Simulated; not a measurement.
**One structure, 3 elements: CaC2, SrC2, BaC2**

Plane-wave DFT with scalar-relativistic PAW potentials, cutoff 420 eV, Γ-centred meshes chosen by cell and gap, Gaussian smearing with energies taken to zero width. Every cell was relaxed (cell and atoms) in a run of its own, within the symmetry of its start. Functional: PBE.

All members share space group P6/mmm and the same sites; only the element on one set of sites changes (Ca, Sr, Ba). Members needn't be the stable form of their composition. Energies over the elements, where given, are against the elements' standard states in the same functional (H₂, N₂, O₂ and halogens uncorrected, Hg as a solid). The first member:

Space group P6/mmm (No. 191). a = 2.770 Å, b = 2.770 Å, c = 4.190 Å, α = 90.00°, β = 90.00°, γ = 120.00°
```json
{"atom": "Ca", "site": "1a", "symmetry": "6/mmm", "x": "0.0000", "y": "0.0000", "z": "0.0000"}
{"atom": "C", "site": "2d", "symmetry": "-6m2", "x": "0.3333", "y": "0.6667", "z": "0.5000"}
```

```tsv
compound	V (Å³/atom)	a (Å)	c (Å)	energy over elements (eV/atom)
CaC2	9.28	2.770	4.190	0.731
BaC2	12.36	2.995	4.773	1.331
```

Question: Predict the member with Sr.

Answer: V (Å³/atom) 10.60, a (Å) 2.866, c (Å) 4.469, energy over elements (eV/atom) 1.091. Interpolating linearly in period between Ca and Ba would give 10.82 Å³/atom (2.1 % too large), with 1.031 eV/atom over the elements. Over the whole series the volume grows at each step down the group; all are metallic on the mesh; none is bound against its elements in this structure, and Ca comes closest.

Spin-orbit coupling is left out, which matters for the bands of heavy elements.

Timing: 7 timed runs behind this took 2.5 to 38 s of wall time each (median 4 s), on one thread of various Arm Neoverse and Intel Xeon processors (where recorded). Launch command of the longest: `dft run input.yaml --threads 1 --pin off --max-ram 2560MiB --backend cpu --events-out ev --progress --plain --runs-dir out`. Some hosts were shared with other jobs. The program was a development build.
